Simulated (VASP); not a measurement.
A run of VASP 6.6.1 is set up as follows.

The input INCAR:

```
SYSTEM = TiAs
ALGO = Fast ; EDIFF = 1E-6
EDIFFG = -0.01 ; ENCUT = 600
GGA = PS ; IBRION = 2
ISIF = 3 ; ISMEAR = -1
LASPH = .True. ; LCHARG = .False.
LDAU = .True. ; LDAUJ = 0 0
LDAUL = 2 -1 ; LDAUPRINT = 1
LDAUTYPE = 2 ; LDAUU = 4 0
LMAXMIX = 4 ; LREAL = .False.
LWAVE = .False. ; NELM = 100
NSW = 60 ; PREC = Accurate
SIGMA = 0.05
```

KPOINTS

```
k-points
0
Gamma
  5 5 4
  0 0 0
```

POSCAR

```
TiAs
1.0
    3.5941400000      0.0000000000      0.0000000000
    0.0000000000      3.5941400000      0.0000000000
    0.0000000000      0.0000000000      5.3499900000
Ti As
2 2
Direct
    0.0000000000      0.5000000000      0.6929400000
    0.5000000000      0.0000000000      0.3070600000
    0.0000000000      0.5000000000      0.2082400000
    0.5000000000      0.0000000000      0.7917600000
```

Potentials or basis: VASP PAW PBE potentials, release 64 (Ti_sv, As).

Command:

```console
$ cat potpaw_PBE.64/Ti_sv/POTCAR potpaw_PBE.64/As/POTCAR > POTCAR
$ mpirun -np 1 vasp_std > vasp.out
```

Q: Predict the band gap on the k mesh.

A: None (metal or under the smearing width).

Q: What does it give for the relaxed cell?

A: a = 3.621 Å, b = 3.621 Å, c = 5.312 Å, α = 90.00°, β = 90.00°, γ = 90.00°.

The path:
```tsv
step	energy change (eV)	largest force (eV/Å)	pressure (GPa)	volume (Å³)
1	0.0000	0.0666	0.67	69.11
2	-0.0012	0.0574	-0.55	69.83
3	-0.0016	0.0601	-0.17	69.59
4	-0.0019	0.0336	-0.05	69.51
5	-0.0019	0.0321	0.02	69.51
6	-0.0021	0.0300	0.04	69.51
7	-0.0024	0.0272	0.09	69.52
8	-0.0026	0.0235	0.18	69.55
9	-0.0027	0.0237	0.14	69.56
10	-0.0028	0.0239	0.09	69.60
11	-0.0030	0.0248	-0.04	69.69
12	-0.0032	0.0290	-0.27	69.86
13	-0.0034	0.0306	-0.23	69.83
14	-0.0036	0.0327	-0.16	69.78
15	-0.0034	0.0402	0.01	69.70
16	-0.0036	0.0355	-0.12	69.77
17	-0.0037	0.0256	-0.04	69.71
18	-0.0038	0.0145	0.03	69.65
19	-0.0038	0.0131	0.05	69.64
20	-0.0038	0.0082	0.04	69.65
```

Caveat: the PAW data sets were made with another functional, which shifts forces and pressure a little; U without spin polarisation on a metal has little footing; the U is typed as a test and isn't derived for this compound.

Cost: the PBEsol+U cell relaxation behind this (4 atoms in its input) needed 13 min (wall time) on one MPI rank of Intel Xeon Platinum 8488C (Sapphire Rapids). The host was shared with other jobs, which can slow a run.
